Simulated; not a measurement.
## Bi, settings compared

Input:

```yaml
crystal:
  lattice:
    - [-2.453185, 2.453185, 2.637777]
    - [2.453185, -2.453185, 2.637777]
    - [2.453185, 2.453185, -2.637777]
  atoms:
    - { symbol: Bi, position: [0.0, 0.0, 0.0] }
  symmetry: { tolerance: 0.0003 }
kpoints:
  mp_grid: { grid: [5, 5, 5], shift: [0, 0, 0] }
magnetization:
  spin_polarized: false
scf:
  occupations: { method: fermi_dirac, width: 0.0139 }
hamiltonian:
  pseudopotentials: { kind: paw }
  xc: r2scan
basis:
  ecutwfc: 500
output:
  forces: true
  stress: true
  eigenvalues: true
  write_density: true
  write_potential: true
  elf: true
  volumetric_format: npy
```

Run with:

```bash
dft run input.yaml --threads 1 --pin off --max-ram 2560MiB --backend cpu --events-out ev --progress --plain --runs-dir out
```

Origin of the cell: a known structure type with other elements, at an estimated volume, so it need not be a known compound.

Output of this run (shortened):

```
Pseudopotentials: kind: paw
Pseudopotential: Bi, paw, valence charge 15, recommended cutoff 500 eV (meta_gga), Bi.paw
Functional definition: r2SCAN
  exchange = r2scan_x(k0 = k0, k1 = k1, a1 = a1)
  correlation = r2scan_c
Crystal: 1 atoms, lattice volume = 63.498 Å³
Basis set: ecut = 500 eV, 1577 PW (Γ), exchange–correlation on 128×128×128 points (64 copies of the dense FFT grid, shifted against one another)
Bands: 12, of which v1, the nominal top of the filled ones, is band 8 counted from 1 (7 counted from 0)
Symmetry: 16 space group operations
Space group: I4/mmm (ITA 139), of the structure as read, at distance tolerance 1.2e-3 Å
k-points: 18 of 125
[… 3 lines left out …]
Initial density: superposition of atomic densities (neutral atoms: chi_scale 0, normalization atom), corrected by the library's trained network
Functional: x = r2scan, c = r2scan; τ floored in thin density (d = 2e-4 eV/Å³)
SCF iter   1: F=—  HF=-12409.274648 eV  Δρ=2.61e-3  dr2=2.52e-3  dr2_τ=1.13e-3
SCF iter   2: F=—  HF=-12409.292947 eV  Δρ=1.09e-3  dr2=5.21e-4  dr2_τ=4.05e-5  defer=9
SCF iter   3: F=—  HF=-12409.293265 eV  Δρ=2.61e-4  dr2=2.23e-5  dr2_τ=1.59e-6  defer=9
SCF iter   4: F=—  HF=-12409.293260 eV  Δρ=2.40e-5  dr2=2.67e-7  dr2_τ=1.36e-8  defer=9
SCF iter   5: F=-12409.293261 eV  HF=-12409.293261 eV  Δρ=5.99e-6  dr2=1.20e-8  dr2_τ=5.86e-10  defer=9
SCF iter   6: F=-12409.293261 eV  HF=-12409.293261 eV  Δρ=5.01e-7  dr2=1.03e-10  dr2_τ=5.66e-12
SCF 1 converged in 6 iterations: F = -12409.293261 eV  dr2 = 1.03e-10
SCF converged after 6 iterations
Free energy (F): -12409.293261 eV
Harris-Foulkes:  -12409.293261 eV  (|F-HF|=2.31e-10)
Internal energy: -12409.291931 eV  (E = F + TS)
E sigma→0 (E₀):  -12409.292596 eV
Entropy (-TS):   -0.001330 eV (-1.330 meV/atom)
Fermi energy:    3.112814 eV
--- Per-component energies (eV) ---
  E_band       = -213.303197
  E_kinetic    = 295.615775
  E_local      = -1903.419881  (includes V_loc(G=0)·N_el)
  E_nonlocal   = 561.200018
  E_hartree    = 634.891377
  E_xc         = -136.841482
  E_vxc        = -151.337369  (∫ρ·V_xc dr)
  E_paw        = -10688.812310  (= ΣΔE_a)
  E_vpaw       = -296.248786  (= ΣTr[D̂ρ^β])
  E_aug_tail   = -0.000274  (compensation charges beyond the density's cutoff)
  E_vtau       = 11.104555  (kinetic-family band-sum trace: ∫τ·v_τ [+ j·A + Jᵃ·Aᵃ] dr)
  E_ewald      = -1172.800701
  E_core_change = 0.875547  (= ΣΔE_core)
  E_smearing   = -0.001330  (= −TS)
  Σ components = -12409.293261   (vs F -12409.293261, Δ=0.00e0)
--- Forces (eV/Å), atoms counted from 1 ---
  atom   1  Bi     0.000000     0.000000     0.000000
  max |Σ_I F_I| component: 0.0 eV/Å
--- Stress (GPa, compression-positive) ---
       -7.394084       0.000000       0.000000
        0.000000      -7.394084       0.000000
        0.000000       0.000000      -6.654612
  P = ⅓ Tr σ = -7.1476 GPa (-71.476 kbar)
```

The same input was run again with these changes:

1. `scf.mixing.preconditioner` default → none
2. `basis.ecutwfc` 500 → "550 eV"
3. `magnetization` { spin_polarized: false } → { spin_polarized: true } (starts: flip); `basis.ecutwfc` 500 → "200 eV"; typed moments: none
4. `scf.occupations` { method: fermi_dirac, width: 0.0139 } → { method: methfessel_paxton, width: 5.0 }; `scf.max_iter` default → 75

```
 run        end  SCF iterations  P (GPa)  max force component (eV/Å)  moment (μB)  ΔE(σ→0) (meV/atom)
base  converged               6    -7.15                       0.000            –                   0
   1  converged               6    -7.15                       0.000            –                0.00
   2  converged               6    -7.15                       0.000            –               -0.42
   3  converged              22    -6.95                       0.000         0.07             9535.88
   4  converged               7    -2.25                       0.000            –            -1184.65
```

Energies are compared only where functional, datasets, charge and starting cell are the same.

Not properties of the system: run 3 (too coarse or loose: `basis.ecutwfc` = "200 eV"), run 4 (a smearing of electronvolts).

Caveats of the base run: no moments, though an odd count or open d shells may carry them; no spin-orbit coupling, though heavy elements are present; the k mesh is coarse if the cell is a metal.

Run 3: spin is on but no moment was typed; the cutoff lies below the datasets' advice; the electronic state may be unstable.
Run 4: wide smearing.

The base run ran for 1.8 s on 1 thread of Intel(R) Xeon(R) 6975P-C (Granite Rapids), on a shared host, peak memory 0.47 GiB, from the program's own first density.
